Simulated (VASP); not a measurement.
**YN in VASP 6.6.1, single-point calculation**

INCAR

```
NBANDS = 15
ENCUT = 520
LDAUU = 4.0 0
SIGMA = 0.01
LDAUTYPE = 2
ISIF = 2
LDAUL = 2 -1
LDAUJ = 0 0
LASPH = .TRUE.
GGA = PS
ISMEAR = 0
PREC = Accurate
IBRION = -1
NSW = 0
MAXMIX = 10
LMAXMIX = 4
NELM = 120
EDIFF = 1E-7
LWAVE = .FALSE.
LREAL = .FALSE.
LCHARG = .FALSE.
LDAU = .TRUE.
```

KPOINTS

```
KPOINTS created by Atomic Simulation Environment
0
Gamma
10 10 10
0 0 0
```

POSCAR

```
Y  N
 1.0000000000000000
     0.0000000000000000    2.4480481424659373    2.4480481424659373
     2.4480481424659373    0.0000000000000000    2.4480481424659373
     2.4480481424659373    2.4480481424659373   -0.0000000000000000
 Y   N
   1   1
Cartesian
 -0.0000000000000000 -0.0000000000000000 -0.0000000000000000
  2.4480481424659368  2.4480481424659368  2.4480481424659368
```

The recommended PBE PAW datasets give the neutral cell 16 valence electrons.

Command

```
mpirun -np 1 vasp_std
```

OSZICAR

```
N       E                     dE             d eps       ncg     rms          rms(c)
DAV:   1     0.523657962651E+02    0.52366E+02   -0.83166E+03  1434   0.107E+03
DAV:   2    -0.185347101204E+02   -0.70901E+02   -0.64370E+02  1980   0.230E+02
DAV:   3    -0.213276099928E+02   -0.27929E+01   -0.27766E+01  1755   0.380E+01
DAV:   4    -0.213696705720E+02   -0.42061E-01   -0.42040E-01  1705   0.472E+00
DAV:   5    -0.213703471125E+02   -0.67654E-03   -0.67654E-03  1704   0.508E-01    0.317E+01
DAV:   6    -0.175366168939E+02    0.38337E+01   -0.91896E+00  1585   0.248E+01    0.358E+01
DAV:   7    -0.173816633398E+02    0.15495E+00   -0.50991E-01  1768   0.589E+00    0.263E+01
DAV:   8    -0.173593393615E+02    0.22324E-01   -0.39423E-01  1972   0.499E+00    0.102E+01
DAV:   9    -0.173365162307E+02    0.22823E-01   -0.63819E-02  1865   0.209E+00    0.225E+00
DAV:  10    -0.173370497631E+02   -0.53353E-03   -0.17654E-03  1501   0.381E-01    0.869E-01
DAV:  11    -0.173371335674E+02   -0.83804E-04   -0.35609E-04  1760   0.166E-01    0.207E-01
DAV:  12    -0.173371296092E+02    0.39582E-05   -0.17983E-05  1739   0.348E-02    0.669E-03
DAV:  13    -0.173371295933E+02    0.15932E-07   -0.29311E-07  1954   0.437E-03
   1 F= -.17337130E+02 E0= -.17337130E+02  d E =-.760276-166
```

Standard output (part)

```
POSCAR found type information on POSCAR Y N
 POSCAR found :  2 types and       2 ions
 LDA part: xc-table for (Slater+PW92), standard interpolation
 POSCAR, INCAR and KPOINTS ok, starting setup
 WAVECAR not read
 entering main loop
```

From OUTCAR

```
k-points           NKPTS =     47   k-points in BZ     NKDIM =     47   number of bands    NBANDS=     15

   NELECT =      16.0000    total number of electrons

   dimension x,y,z NGX =    28 NGY =   28 NGZ =   28
   dimension x,y,z NGXF=    56 NGYF=   56 NGZF=   56

  energy-cutoff  :      520.00
  volume of cell :       29.34
      direct lattice vectors                 reciprocal lattice vectors
     0.000000000  2.448048142  2.448048142    -0.204244349  0.204244349  0.204244349
     2.448048142  0.000000000  2.448048142     0.204244349 -0.204244349  0.204244349
     2.448048142  2.448048142  0.000000000     0.204244349  0.204244349 -0.204244349

 k-points in reciprocal lattice and weights: KPOINTS created by Atomic Simulation Env
   0.00000000  0.00000000  0.00000000       0.001
   0.10000000  0.00000000  0.00000000       0.008
   0.20000000  0.00000000  0.00000000       0.008
   0.30000000  0.00000000  0.00000000       0.008
   0.40000000  0.00000000  0.00000000       0.008
   0.50000000  0.00000000  0.00000000       0.004
   0.10000000  0.10000000  0.00000000       0.006
   0.20000000  0.10000000  0.00000000       0.024
   ...

 E-fermi :   4.5503

 k-point     1 :       0.0000    0.0000    0.0000
  band No.  band energies     occupation
      1     -37.0162      2.00000
      2     -16.6627      2.00000
      3     -16.6627      2.00000
      4     -16.6627      2.00000
      5      -8.5451      2.00000
      6       4.3576      2.00000
      7       4.3576      2.00000
      8       4.3576      2.00000
      9       8.1110      0.00000
     10       8.3065      0.00000
     11       8.3065      0.00000
     12       8.3065      0.00000
     13      10.1506      0.00000
     14      10.1506      0.00000
     15      14.6234      0.00000

 k-point     2 :       0.1000    0.0000    0.0000
  band No.  band energies     occupation
      1     -37.0052      2.00000
      2     -16.7802      2.00000
      3     -16.6708      2.00000
      4     -16.6708      2.00000
      5      -8.3705      2.00000
      6       3.7292      2.00000
      7       4.0812      2.00000
      8       4.0812      2.00000
      9       8.2193      0.00000
     10       8.5422      0.00000
     11       8.5422      0.00000
     12       8.7822      0.00000
     13      10.6048      0.00000
     14      10.6048      0.00000
     15      15.3512      0.00000

 k-point     3 :       0.2000    0.0000    0.0000
  band No.  band energies     occupation
      1     -36.9763      2.00000
      2     -17.0707      2.00000
      3     -16.6921      2.00000
      4     -16.6921      2.00000
      5      -7.9201      2.00000
      6       2.5282      2.00000
      7       3.4934      2.00000
      8       3.4934      2.00000
      9       8.2564      0.00000
     10       9.1892      0.00000
     11       9.1892      0.00000
     12      10.0446      0.00000
     13      11.7338      0.00000
     14      11.7338      0.00000
     15      17.0769      0.00000

 ...

  Total        1.5512190      1.5512190      1.5512190      0.0000000      0.0000000      0.0000000
  in kB       84.7020327     84.7020327     84.7020327      0.0000000      0.0000000      0.0000000
  external PRESSURE =      84.7020327 kB  Pullay stress =       0.0000000 kB

 POSITION                                       TOTAL-FORCE (eV/Angst)
 -----------------------------------------------------------------------------------
      0.00000      0.00000      0.00000        -0.000000     -0.000000      0.000000
      2.44805      2.44805      2.44805         0.000000      0.000000     -0.000000
 -----------------------------------------------------------------------------------
    total drift:                                0.000000      0.000000      0.000000

  FREE ENERGIE OF THE ION-ELECTRON SYSTEM (eV)
  ---------------------------------------------------
  free  energy   TOTEN  =       -17.3371295933 eV

  energy  without entropy=      -17.3371295933  energy(sigma->0) =      -17.33712959
```

It converged. Results: gap between bands v and c on the k mesh 0.77 eV; least direct gap on the k mesh 1.21 eV; pressure 8.5 GPa. Band v is the last that the valence electrons fill when counted band by band, and c is the next.

On sound settings PBEsol gives a gap of 0.12 eV on its mesh and a pressure of -4.1 GPa for the intended cell.

The run took about 23 s on one core of a shared host (Intel Xeon Platinum 8488C) and held 0.19 GiB at most.
